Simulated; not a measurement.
## Relaxing scandium (simple cubic)

Theory: DFT, PBE, plane waves (420 eV) with PAW, scalar-relativistic.

k-point mesh 10×10×10, Fermi-Dirac smearing 0.1 eV, no spin polarisation. Cell and atoms relax.

Starting structure:

```yaml
crystal:
  lattice:
    - [3.0000848774, 0.0, 0.0]
    - [0.0, 3.0000848774, 0.0]
    - [0.0, 0.0, 3.0000848774]
  atoms:
    - { symbol: Sc, position: [0.0, 0.0, 0.0] }
hamiltonian:
  xc: pbe
  pseudopotentials:
    kind: paw
    paw:
      Sc: "pseudopotentials/Sc.paw"
basis:
  ecutwfc: 420
  fft_grid_basis: typed
kpoints:
  mp_grid: { grid: [10, 10, 10], shift: [0, 0, 0] }
magnetization:
  spin_polarized: false
scf:
  occupations: { method: fermi_dirac, width: 0.1 }
relax:
  max_steps: 60
  f_tol: 0.01
  cell: {}
```

**Question.** What cell does the relaxation end in?

**Answer.** Pm-3m with a = 2.973 Å; 26.29 Å³ per atom against 27.00 at the start (-2.6 %).

**Question.** How much energy does the relaxation gain?

**Answer.** 2.0 meV per atom.

Time and hardware: the PBE relaxation behind this took 5.4 s of wall time on one thread of Intel Xeon Platinum 8259CL (Skylake/Cascade Lake). The host was shared with other jobs. The program was a development build.
